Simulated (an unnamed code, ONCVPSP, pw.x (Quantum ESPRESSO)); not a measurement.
**tungsten: does the ONCV potential hold in the solid?**

```
Element                 : tungsten
Generator               : ONCVPSP 4.0.1.1 (patched build)
Type                    : optimised norm-conserving Vanderbilt (ONCV)
Functional              : PBE
Relativity              : scalar-relativistic
Frozen core             : [Kr] 4d10 4f14
Valence charge          : 14
Reference configuration : 5s2 5p6 5d4 6s2
Partial waves           : 5s+6s: rc 1.95 bohr, ncon 3, nbas 6, qcut 7 1/bohr, 2 projectors; 5p: rc 1.90 bohr, ncon 4, nbas 7, qcut 8.4 1/bohr, 1 projector; 5d: rc 2.35 bohr, ncon 5, nbas 10, qcut 6.6 1/bohr, 2 projectors, debl 1.6 Ha
Local potential         : polynomial inside 1.80 bohr (lpopt 5, dvloc0 1 Ha)
Core correction         : none
```

Atomic tests: cutoffs needed: 16 Ha and 22 Ha (the cutoffs (Ha) at which the residual kinetic energy of the hardest occupied pseudo-wave falls to 1 and 0.1 mHa per electron); ghost test: no bound ghost flagged; no localised positive-energy state flagged; largest excitation error: +93 meV (all-electron minus pseudo) for 5s2 5p6 5d3 6s2 6p1, out of 4 test configurations.

Crystal test: bcc W in pw.x 7.5, no spin, 14³ k-points, Fermi–Dirac smearing 0.01 Ry, cutoffs 55/220 Ry. The reference is all-electron LAPW (unnamed code) with the same functional, mesh and smearing; V0 and B0 come from Birch–Murnaghan fits to the pressures at five volumes. Errors are pseudo minus all-electron; Δ is the rms difference of the E(V) curves that follow from these fits, minima aligned, over ±6 % about the mean V0. Mesh and smearing are coarse, so the numbers serve the comparison and aren't converged zero-temperature values; the lattice is a test structure that the element need not adopt.

```json
{"V (Å³/atom)": "15.323", "P all-electron (GPa)": "17.51", "P pseudo (GPa)": "12.37"}
{"V (Å³/atom)": "15.727", "P all-electron (GPa)": "8.35", "P pseudo (GPa)": "3.48"}
{"V (Å³/atom)": "16.130", "P all-electron (GPa)": "0.30", "P pseudo (GPa)": "-4.35"}
{"V (Å³/atom)": "16.533", "P all-electron (GPa)": "-6.79", "P pseudo (GPa)": "-11.21"}
{"V (Å³/atom)": "16.936", "P all-electron (GPa)": "-13.02", "P pseudo (GPa)": "-17.23"}
```

All-electron: a0 = 3.184 Å (V0 = 16.15 Å³/atom), B0 = 300.6 GPa.

Pseudopotential: mean pressure error (GPa): -4.66; a0 (Å): 3.168; a0 error (%): -0.51; B0 error (%): +3.4; Δ (meV/atom): 16.4. This is a poor potential for the solid.

Problem. At the middle volume, how do free energy and pressure move when the wave cutoff is lowered (ecutrho kept at four times it)?

Solution.

| cutoff (Ry) | shift of F (meV/atom) | shift of P (GPa) |
| --- | --- | --- |
| 25 | +744.3 | -25.35 |
| 33 | +171.8 | -6.33 |
| 44 | +19.3 | -1.23 |

Input at the middle volume:

```
&control
  calculation='scf', prefix='x', pseudo_dir='./', outdir='./tmp', tstress=.true., disk_io='low'
/
&system
  ibrav=0, nat=1, ntyp=1, ecutwfc=55, ecutrho=220, nbnd=15,
  occupations='smearing', smearing='fd', degauss=0.01
/
&electrons
  conv_thr=1e-09, mixing_beta=0.4, electron_maxstep=70
/
ATOMIC_SPECIES
W 1.0 W.UPF
CELL_PARAMETERS angstrom
  -1.59168867 1.59168867 1.59168867
  1.59168867 -1.59168867 1.59168867
  1.59168867 1.59168867 -1.59168867
ATOMIC_POSITIONS crystal
W 0.0000 0.0000 0.0000
K_POINTS automatic
14 14 14 0 0 0
```

```bash
pw.x < W.scf.in > W.scf.out
```

Lines of the output:

```
Message from routine setup:
     using ibrav=0 with symmetry is DISCOURAGED, use correct ibrav instead
     lattice parameter (alat)  =       5.2098  a.u.
     unit-cell volume          =     108.8506 (a.u.)^3
     number of electrons       =        14.00
     number of Kohn-Sham states=           15
     kinetic-energy cutoff     =      55.0000  Ry
     charge density cutoff     =     220.0000  Ry
     scf convergence threshold =      1.0E-09
     Exchange-correlation= PBE
     number of k points=   104  Fermi-Dirac smearing, width (Ry)=  0.0100
     iteration #  1     ecut=    55.00 Ry     beta= 0.40
     total energy              =    -137.45501981 Ry
     estimated scf accuracy    <       0.04021859 Ry
     iteration #  2     ecut=    55.00 Ry     beta= 0.40
     total energy              =    -137.45550541 Ry
     estimated scf accuracy    <       0.00673832 Ry
     iteration #  3     ecut=    55.00 Ry     beta= 0.40
     total energy              =    -137.45627017 Ry
     estimated scf accuracy    <       0.00046040 Ry
     iteration #  4     ecut=    55.00 Ry     beta= 0.40
     total energy              =    -137.45629257 Ry
     estimated scf accuracy    <       0.00000952 Ry
     iteration #  5     ecut=    55.00 Ry     beta= 0.40
     total energy              =    -137.45629266 Ry
     estimated scf accuracy    <       0.00000142 Ry
     iteration #  6     ecut=    55.00 Ry     beta= 0.40
     total energy              =    -137.45629300 Ry
     estimated scf accuracy    <       0.00000007 Ry
     iteration #  7     ecut=    55.00 Ry     beta= 0.40
     total energy              =    -137.45629299 Ry
     estimated scf accuracy    <       0.00000003 Ry
     iteration #  8     ecut=    55.00 Ry     beta= 0.40
     the Fermi energy is    21.9197 ev
!    total energy              =    -137.45629299 Ry
     estimated scf accuracy    <          1.9E-10 Ry
     smearing contrib. (-TS)   =      -0.00218632 Ry
     The total energy is F=E-TS. E is the sum of the following terms:
     one-electron contribution =     -20.43580914 Ry
     hartree contribution      =      16.85271664 Ry
     xc contribution           =     -15.29987302 Ry
     ewald contribution        =    -118.57114115 Ry
     convergence has been achieved in   8 iterations
          total   stress  (Ry/bohr**3)                   (kbar)     P=      -43.47
```

The run at the middle volume (104 k-points, 8 iterations) took about 7.1 s on one core of a shared host (Intel(R) Xeon(R) 6975P-C, 192 threads, 378 GiB, load 55).
